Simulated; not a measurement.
# Trial structures of SrHfCl6

SrHfCl6 was placed in 6 structures, borrowed from other compounds or built from prototypes, and relaxed with PBEsol and then r2SCAN+rVV10 in a PAW code, symmetry kept. Energies are static, from a final single point; gaps are the least over its mesh and special points. Computed values alone, no measurements; non-magnetic cells, some hypothetical.

| start | ends in | volume (Å³/atom) | energy, r2SCAN+rVV10 (meV/atom) | gap, r2SCAN+rVV10 (eV) | shaken (PBEsol) |
| --- | --- | --- | --- | --- | --- |
| MgZrF6 type (No. 225) | Fm-3m | 37.41 | 88 | 4.29 | falls 42 meV |
| LaAlH6 type (No. 166) | R-3m | 25.96 | 76 | 3.73 | falls 81 meV |
| AlSiNi6 type (No. 123) | P4/mmm | 21.30 | 818 | 0.44 | falls 701 meV |
| KCrF6 type (No. 148) | R-3 | 27.48 | 44 | 4.00 | returns (8 atoms) |
| MgTiF6 type (No. 148) | R-3 | 27.74 | 0 | 4.56 | returns (8 atoms) |
| ZrCrF6 type (No. 139) | Fm-3m | 37.41 | 88 | 4.29 | falls 42 meV |

Energies count from the lowest cell; the last column tells what a randomly displaced small cell does when relaxed without symmetry, which tests only the distortions that fit it.

Of the symmetric cells the lowest is the one started from MgTiF6 type (No. 148), which ends in R-3 (No. 148), 44 meV an atom below the next (KCrF6 type (No. 148)). With PBEsol some shaken cells land within 15 meV an atom of the lowest symmetric one. Other structures, not tried here, could lie lower.

The start from MgZrF6 type (No. 225) relaxes into the same structure as ZrCrF6 type (No. 139). The cells shaken are PBEsol's, whose volumes can differ from those tabled by ten per cent. The falls are PBEsol's, in meV an atom on the shaken cell's own mesh; a cell that falls isn't a minimum, and its place in the table may change once it distorts.

The cells in order of energy (the first three):
- MgTiF6 type (No. 148): R-3, 27.74 Å³ an atom. Sr has 6 Cl at 2.90 Å; Hf has 6 Cl at 2.45 Å; Cl has 1 Hf at 2.45 Å and 1 Sr at 2.90 Å.
- KCrF6 type (No. 148): R-3, 27.48 Å³ an atom. Sr is surrounded by 6 Cl at 3.01 Å; Hf is surrounded by 6 Cl at 2.45 Å; Cl is surrounded by 1 Hf at 2.45 Å and 1 Sr at 3.01 Å.
- LaAlH6 type (No. 166): R-3m, 25.96 Å³ an atom. Around Sr lie 12 Cl at 3.37–3.40 Å; around Hf lie 6 Cl at 2.43 Å; around Cl lie 1 Hf at 2.43 Å and 2 Sr at 3.37–3.40 Å.

The lowest symmetric cell:
```xyz
8
Lattice="3.2482 1.8754 6.0723 -3.2482 1.8754 6.0723 0.0000 -3.7507 6.0723" Properties=species:S:1:pos:R:3 pbc="T T T"
Sr    0.0000    0.0000    9.1085
Hf    0.0000    0.0000    0.0000
Cl   -1.1534    2.1042   10.7415
Cl    2.3990   -0.0532   10.7415
Cl    1.2456    2.0510    7.4755
Cl   -2.3990    0.0532    7.4755
Cl    1.1534   -2.1042    7.4755
Cl   -1.2456   -2.0510   10.7415
```

The runs are scalar-relativistic, without spin-orbit coupling.

For some runs the program warns that the potential is rough where the density is thin, which bears on the empty states there.

Wall time of the runs with 8 atoms in the input: r2SCAN+rVV10 single point (6 runs), 15 to 23 s each; r2SCAN+rVV10 relaxation (6 runs), 31 to 73 s each; PBEsol relaxation (12 runs), 15 s to 5.4 min each. They ran on 4 threads of Arm Neoverse V1 or Arm Neoverse V2. Launch command: `dft run input.yaml --threads 4 --pin off --max-ram 4608MiB --backend cpu --events-out ev --progress --plain --runs-dir out`. The times give a sense of scale, and aren't a controlled comparison. The hosts were shared with other jobs. The program was a development build.
